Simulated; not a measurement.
**ZnCd₂Se₂S and its competing phases**

Theory: DFT PBE, scalar-relativistic, plane waves, PAW. All cells share a 420 eV cutoff and Γ-centred k meshes spaced at most about 0.3 Å⁻¹ (2π included). No spin polarisation.

Formation energies are uncorrected and refer to the elements' standard structures at the same level.

Temperature and zero-point effects are left out. The reference forms of S and Se are held partly by dispersion forces, which this level lacks.

The competitors are the elements and 20 reference phases of this chemical system (from databases or known types, among them Cd2S, Cd2SeS, CdS, CdS2, CdSe, CdSe2, Zn2SeS, Zn3Cd), relaxed at the same level; other known phases may be missing.

The candidate was reached from: a relaxed cell, shaken at random and relaxed again.

```cif
data_structure
_symmetry_space_group_name_H-M 'P 1'
_symmetry_Int_Tables_number 1
_cell_length_a 10.6445
_cell_length_b 10.6445
_cell_length_c 10.6445
_cell_angle_alpha 22.761
_cell_angle_beta 22.761
_cell_angle_gamma 22.761
_cell_volume 158.40
loop_
_atom_site_label
_atom_site_type_symbol
_atom_site_fract_x
_atom_site_fract_y
_atom_site_fract_z
_atom_site_occupancy
Zn1 Zn 0.26445 0.26445 0.26445 1
Cd1 Cd 0.81810 0.81810 0.81810 1
Cd2 Cd 0.04175 0.04175 0.04175 1
Se1 Se 0.18461 0.18461 0.18461 1
Se2 Se 0.95549 0.95549 0.95549 1
S1 S 0.73591 0.73591 0.73591 1
```

The lowest competing mixture at this composition:

| phase | space group | source | share of atoms | ΔE_f (eV/atom) |
| --- | --- | --- | --- | --- |
| CdSe | F-43m (No. 216) | Materials Project | 0.6667 | -0.633 |
| ZnS | F-43m (No. 216) | COD | 0.3333 | -0.822 |

Q: What are the hull's energy here, the candidate's formation energy and its margin?

A: The hull lies at -0.696 eV/atom, the weighted sum of the last column. The candidate has -0.649 eV/atom, which is 47 meV/atom above it. The candidate matches no cell in the subsets of the Crystallography Open Database and the Materials Project at hand. That margin is within the range where metastable phases are often made. Whether it is a true minimum wasn't tested by phonons.
